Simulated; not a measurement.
Calculated O-17 NMR of the central transition for SrAl2B2O7

Cell: a COD entry, its atoms then relaxed with PBE in this cell.

```cif
data_SrAl2B2O7
_symmetry_space_group_name_H-M 'R32:H'
_symmetry_Int_Tables_number 155
_cell_length_a 4.9036
_cell_length_b 4.9036
_cell_length_c 23.9346
_cell_angle_alpha 90.000
_cell_angle_beta 90.000
_cell_angle_gamma 120.000
loop_
_atom_site_label
_atom_site_type_symbol
_atom_site_symmetry_multiplicity
_atom_site_Wyckoff_symbol
_atom_site_fract_x
_atom_site_fract_y
_atom_site_fract_z
Sr Sr 3 a 0.0000 0.0000 0.0000
Al Al 6 c 0.0000 0.0000 0.5700
B B 6 c 0.0000 0.0000 0.7349
O6 O 3 b 0.0000 0.0000 0.5000
O7 O 18 f 0.7194 0.0831 0.6009
```

One atom of each set is listed; the run and its k-mesh use a cell of 12 atoms with edges of 8.47, 8.47, 8.47 Å.

Method: Kohn–Sham DFT, r2SCAN, plane waves and PAW, scalar-relativistic, 500 eV cutoff, Γ-centred 5×5×5 k-points, Fermi–Dirac smearing 0.02 eV.

O-17 has I = 5/2 and Q = -25.58 mb (Pyykkö 2018); at 35.2 T its Larmor frequency is ν₀ = 203.3 MHz. Only the quadrupole interaction is simulated: positions count from each site's isotropic chemical shift, and J coupling is left out, as are shift anisotropy and dipolar coupling, which fast spinning averages.

Question: What does the O-17 spectrum (fast magic-angle spinning) show for each site?

Answer: 

```
site                                                          first shell  C_Q (MHz)     η  P_Q (MHz)  δ_QIS (ppm)  breadth (kHz)
  O6                                           2 Al at 1.68 Å, angle 180°      -2.59  0.00       2.59       -0.976          0.425
  O7  1 B at 1.38 Å, 1 Al at 1.78 Å, angle 134°; also 2 Sr at 2.52–3.33 Å      -4.20  0.82       4.64        -3.13           1.44
```

δ_QIS = −(ν_Q²/30ν₀²)[I(I+1) − 3/4](1 + η²/3) × 10⁶ ppm with ν_Q = 3|C_Q|/[2I(2I−1)]; it falls as 1/B₀² in ppm, and the breadth as 1/B₀ in kHz.

An axis of threefold or higher order runs through O6, so V_zz lies along it and η is zero.

Time and hardware: the run behind this (12 atoms in its input) took 44 s on one thread of Arm Neoverse V1. Launch command: `dft run input.yaml --threads 1 --pin off --max-ram 2560MiB --backend cpu --events-out ev --progress --plain --runs-dir out`. The host was shared, so the time is rough. The program was a development build.
